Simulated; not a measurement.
Crystal: HgO.

```
Hg O
1.0
     3.38139    0.00000    0.00000
     0.00000    3.38139    0.00000
     0.00000    0.00000    3.38139
Hg O
1 1
Direct
  0.50000 0.50000 0.50000
  0.00000 0.00000 0.00000
```

The cell was built by a generator and needn't be a form met in nature.

```yaml
Program: an electronic-structure code
Task: relaxation of cell and atoms
Functional: PBEsol
Dispersion: D4
Potentials_or_basis: built-in PAW
Cutoff: "420 eV (not typed: the program's choice for these potentials)"
k_mesh: 8 × 8 × 8
Occupations: fermi-dirac, width 0.05 eV
Spin: no spin polarisation
```

At the start: volume 19.33 Å³/atom.

Problem. How do energy, volume and symmetry change on relaxing?

Solution. It ends after 8 steps and the volume is 12.81 Å³/atom (-33.7 %); space group Pm-3m (No. 221, to 0.05 Å).

Step by step:
```csv
step,energy change (eV),largest force (eV/Å),volume (Å³)
1,0.0000,0.0000,38.66
2,-0.7067,0.0000,33.28
3,-1.2226,0.0000,28.42
4,-1.3405,0.0000,25.58
5,-1.3404,0.0000,25.71
6,-1.3329,0.0000,25.71
7,-1.3334,0.0000,25.62
8,-1.3332,0.0000,25.62
```

Final structure:
```
CELL_PARAMETERS angstrom
2.94798 0.00000 0.00000
0.00000 2.94798 0.00000
0.00000 0.00000 2.94798
ATOMIC_POSITIONS crystal
Hg 0.50000 0.50000 0.50000
O 0.00000 0.00000 0.00000
```

Caveat: the volume moved by over 15 %; the plane-wave basis is chosen anew once the cell has moved, so the energies of steps on either side of that aren't comparable; the pressure holds a Pulay correction of +0.5 GPa for the finite cutoff; pairwise dispersion overbinds metals, which lowers pressure and volume; the PAW data sets come from PBE, with cores solved anew for the run's functional, which leaves a small shift of forces and pressure.

Cost: the PBEsol+D4 cell relaxation behind this (2 atoms in its input) took 6.3 s of wall time on 2 threads of Arm Neoverse V2, with a peak memory of 0.3 GiB. Command: `dft run input.yaml --threads 2 --pin off --max-ram 5632MiB --backend cpu --events-out ev --progress --plain --runs-dir out`. The host was shared, so the time is rough. The program was a development build.
